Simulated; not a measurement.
Level of theory: DFT PBE, scalar-relativistic, plane waves, PAW. All cells share a 420 eV cutoff and Γ-centred k meshes spaced at most about 0.3 Å⁻¹ (about 0.25 or finer for metals, 2π included). Cells run with spin keep no moment; the others have no spin polarisation.

Each guess is relaxed in cell and atoms at zero pressure, on a coarse mesh first where it starts far from rest and then on a converged one. The steps can't lower the symmetry of the start, but it can rise. Energies are static (0 K, no zero-point motion).

Two unrelaxed guesses for Ta₃TiN₄:

A. (collinear spin from parallel moments)

Space group P-3m1 (No. 164). a = 3.356 Å, b = 3.356 Å, c = 10.831 Å, α = 90.00°, β = 90.00°, γ = 120.00°
```
atom  site  symmetry       x       y       z
  Ti    1b      -3m. 0.0000  0.0000  0.5000
  Ta    1a      -3m. 0.0000  0.0000  0.0000
  Ta    2c       3m. 0.0000  0.0000  0.2500
   N    2d       3m. 0.3333  0.6667  0.1250
   N    2d       3m. 0.3333  0.6667  0.6250
```

B. (collinear spin from parallel moments)

Space group Cmmm (No. 65). a = 6.686 Å, b = 9.456 Å, c = 3.343 Å, α = 90.00°, β = 90.00°, γ = 90.00°
```csv
atom,site,symmetry,x,y,z
Ti,2d,mmm,0.0000,0.0000,0.5000
Ta,4e,..2/m,0.2500,0.2500,0.0000
Ta,2c,mmm,0.5000,0.0000,0.5000
N,4g,2mm,0.2500,0.0000,0.0000
N,4j,m2m,0.5000,0.2500,0.5000
```

Task: Do they relax into the same structure? If not, which is lower?

Result: No. B ends lower, by 35 meV/atom. A: P-3m1 at 13.2 Å³/atom → P-3m1 at 10.7 Å³/atom; B: Cmmm at 13.2 Å³/atom → Cmmm at 10.5 Å³/atom. Counting N atoms around Ta and Ti (those within 1.25 times the shortest such distance or 1.15 times the sum of covalent radii, 1.27 where that leaves under three), the end of A and the end of B both have Ta 6, Ti 6. End of A. Conventional cell: a = 2.924 Å, c = 11.526 Å. Around Ti lie 6 N at 2.17 Å, 2 Ta at 2.81 Å and 6 Ti at 2.92 Å; Ta on a site of symmetry -3m has 6 N at 2.23 Å and 8 Ta at 2.92–2.96 Å; N on its first site is surrounded by 6 Ta at 2.23–2.25 Å; 2 more sites not described. End of B. Conventional cell: a = 6.196 Å, b = 8.747 Å, c = 3.097 Å. Ti is surrounded by 6 N at 2.15–2.16 Å, 10 Ta at 3.10 Å and 2 Ti at 3.10 Å; around Ta on a site of symmetry 2/m lie 6 N at 2.19 Å, 4 Ti at 3.10 Å and 8 Ta at 3.10 Å; N on a site of symmetry 2mm is surrounded by 2 Ti at 2.16 Å and 4 Ta at 2.19–2.22 Å; 2 more sites not described.

Ends held by symmetry can be saddle points. Neither end is the lowest form computed: that has Ti and Ta ordered on tungsten carbide sites, space group P-6m2 (No. 187) and lies 123 meV/atom below the better end. Spin–orbit coupling, which can matter for Ta, is left out. Some candidate types were left out of the draw beforehand, so a known form may be missing.
